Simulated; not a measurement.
An ordered 8-atom cell of GaBSb₂ on the zincblende lattice, 8 atoms and 92 valence electrons in a cell of about 186 Å³, was run 6 times, each time on 4 threads of Arm Neoverse V1 (shared host). The times are single readings and vary with the host's load.

| run | k mesh | irreducible k | cutoff (eV) | plane waves | bands | SCF iterations | wall time | peak host memory (GiB) |
| --- | --- | --- | --- | --- | --- | --- | --- | --- |
| relaxation, PBE | 8×8×8 | 65 | 420 | 3735 | 56 | 51 | 100 s | 0.88 |
| relaxation, r2SCAN | 6×6×6 | 32 | 500 | 4759 | 56 | 45 | ? | ? |
| bands, PBE | 8×8×8 | 65 | 420 | 3675 | 52 | 9 | ? | ? |
| single point, r2SCAN | 8×8×8 | 65 | 500 | 4759 | 52 | 9 | 44 s | 1.2 |
| single point, HSE06 | 4×4×4 | 13 | 420 | 3675 | 52 | 36 | 4.9 min | 4 |
| single point, PBE+SOC | 8×8×8 | 65 | 420 | 3675 | 104 | 12 | ? | ? |

**Question.** What time and memory did the runs marked ? need?

**Answer.**

| run | wall time | peak host memory (GiB) |
| --- | --- | --- |
| relaxation, r2SCAN | 100 s | 1 |
| bands, PBE | 28 s | 0.8 |
| single point, PBE+SOC | 3.3 min | 3 |

Only the levels marked +SOC include spin-orbit coupling.

Small gaps with spin-orbit coupling can be splittings of inverted bands, not the fundamental gap; semilocal functionals often invert bands that the real crystal keeps in order.
